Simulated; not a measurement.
## Pt, omega (AlB2-type): geometry optimisation

These are results of DFT, BLYP, plane waves (420 eV) with PAW, scalar-relativistic, not measurements. The PAW files were generated under PBE, with cores re-solved for the functional.

k-point mesh 8×8×12, Fermi-Dirac smearing 0.1 eV, no spin polarisation. Cell and atoms relax.

Starting structure:

```yaml
crystal:
  lattice:
    - [4.4020276304, 0.0, 0.0]
    - [-2.2010138152, 3.8122677561, 0.0]
    - [0.0, 0.0, 2.6984429374]
  atoms:
    - { symbol: Pt, position: [0.0, 0.0, 0.0] }
    - { symbol: Pt, position: [0.3333333333, 0.6666666667, 0.5] }
    - { symbol: Pt, position: [0.6666666667, 0.3333333333, 0.5] }
hamiltonian:
  xc: blyp
  pseudopotentials:
    kind: paw
    paw:
      Pt: "pseudopotentials/Pt.paw"
basis:
  ecutwfc: 420
  fft_grid_basis: typed
kpoints:
  mp_grid: { grid: [8, 8, 12], shift: [0, 0, 0] }
magnetization:
  spin_polarized: false
scf:
  occupations: { method: fermi_dirac, width: 0.1 }
relax:
  max_steps: 60
  f_tol: 0.01
  cell: {}
```

What cell does the relaxation end in?

P6/mmm with a = 4.631 Å, c = 2.754 Å (c/a = 0.595); 17.05 Å³ per atom against 15.09 at the start (13.0 %).

How much energy does the relaxation gain?

183.7 meV per atom.

Path of the relaxation (the plane waves are chosen anew near the end, which can shift the energy a little):

```tsv
step	E − E(final) (meV/atom)	V (Å³/atom)	P (GPa)	max force (eV/Å)
0	183.72	15.095	32.40	0.000
1	3.21	17.150	-0.99	0.000
2	1.47	17.080	-0.28	0.000
3	0.81	17.059	-0.06	0.000
4	0.81	17.054	0.00	0.000
5	0.00	17.054	0.03	0.000
```

The BLYP relaxation behind this (3 atoms in its input) needed 21 s on 2 threads of Intel Xeon Platinum 8375C (Ice Lake). The host was shared, and the program was a development build.
